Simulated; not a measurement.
Elements on the sites of an ideal fcc lattice, at a guessed lattice constant:

```yaml
crystal:
  lattice:
    - [-6.46330, 4.30887, 2.15443]
    - [6.46330, 4.30887, -2.15443]
    - [-2.15443, -4.30887, -6.46330]
  atoms:
    - { symbol: Sn, position: [0.05000, 0.35000, 0.90000] }
    - { symbol: Sn, position: [0.25000, 0.75000, 0.50000] }
    - { symbol: Sn, position: [0.35000, 0.45000, 0.30000] }
    - { symbol: Sn, position: [0.40000, 0.80000, 0.20000] }
    - { symbol: Au, position: [0.10000, 0.70000, 0.80000] }
    - { symbol: Au, position: [0.55000, 0.85000, 0.90000] }
    - { symbol: Au, position: [0.15000, 0.05000, 0.70000] }
    - { symbol: Au, position: [0.20000, 0.40000, 0.60000] }
    - { symbol: Au, position: [0.60000, 0.20000, 0.80000] }
    - { symbol: Au, position: [0.65000, 0.55000, 0.70000] }
    - { symbol: Au, position: [0.70000, 0.90000, 0.60000] }
    - { symbol: Au, position: [0.30000, 0.10000, 0.40000] }
    - { symbol: Au, position: [0.00000, 0.00000, 0.00000] }
    - { symbol: Au, position: [0.75000, 0.25000, 0.50000] }
    - { symbol: Au, position: [0.80000, 0.60000, 0.40000] }
    - { symbol: Au, position: [0.85000, 0.95000, 0.30000] }
    - { symbol: Au, position: [0.45000, 0.15000, 0.10000] }
    - { symbol: Au, position: [0.50000, 0.50000, 0.00000] }
    - { symbol: Au, position: [0.90000, 0.30000, 0.20000] }
    - { symbol: Au, position: [0.95000, 0.65000, 0.10000] }
```

Cell and atoms were relaxed without symmetry on coarser meshes and computed once more. These are results of DFT r2SCAN, scalar-relativistic, plane waves, PAW, not measurements.

Settings: cutoff 500 eV, Γ-centred mesh 4×4×5 on the computed 20-atom cell, Gaussian smearing of 0.10 eV; no spin polarisation.

The relaxation ran on 2×2×2 (shifted) k points with a smearing of 0.1 eV, from sites shaken by 0.02 Å.

Problem. What does the relaxation give?

Solution. A volume of 19.69 Å³/atom and no gap on the mesh. The atoms leave their sites by 0.59 Å (root mean square) and 0.97 Å at most, and the cell stretches by up to 14.9 % at fixed volume, so the lattice hasn't survived.

```yaml
crystal:
  lattice:
    - [-5.67151, 4.27102, 2.58895]
    - [6.10603, 4.53575, -1.81487]
    - [-2.27828, -5.09257, -7.28706]
  atoms:
    - { symbol: Sn, position: [0.97773, 0.32742, 0.82143] }
    - { symbol: Sn, position: [0.37802, 0.81991, 0.60430] }
    - { symbol: Sn, position: [0.32303, 0.34387, 0.31202] }
    - { symbol: Sn, position: [0.35487, 0.83273, 0.16138] }
    - { symbol: Au, position: [0.11059, 0.72183, 0.77077] }
    - { symbol: Au, position: [0.57051, 0.80195, 0.92725] }
    - { symbol: Au, position: [0.14073, 0.07747, 0.70341] }
    - { symbol: Au, position: [0.19298, 0.41077, 0.57911] }
    - { symbol: Au, position: [0.63103, 0.27705, 0.87657] }
    - { symbol: Au, position: [0.67920, 0.54217, 0.72161] }
    - { symbol: Au, position: [0.67107, 0.76577, 0.51540] }
    - { symbol: Au, position: [0.31399, 0.09377, 0.47840] }
    - { symbol: Au, position: [0.96684, 0.00297, 0.92787] }
    - { symbol: Au, position: [0.72394, 0.26786, 0.46553] }
    - { symbol: Au, position: [0.89653, 0.61089, 0.37505] }
    - { symbol: Au, position: [0.82145, 0.95974, 0.32931] }
    - { symbol: Au, position: [0.45438, 0.16600, 0.08441] }
    - { symbol: Au, position: [0.46607, 0.51290, 0.04847] }
    - { symbol: Au, position: [0.89202, 0.25607, 0.17917] }
    - { symbol: Au, position: [0.94380, 0.73298, 0.12048] }
```

The final mesh leaves forces up to 0.19 eV/Å and stresses up to 0.3 GPa: the relaxation ran on a coarser mesh, so the cell's shape, its bonds and its energy belong partly to that mesh.

The k mesh is coarse. Spin-orbit coupling is left out, which matters for the bands of heavy elements.

Cost: 2 runs of about 72 core-minutes in all (earlier runs that led there not counted), on Arm Neoverse V1 (shared hosts).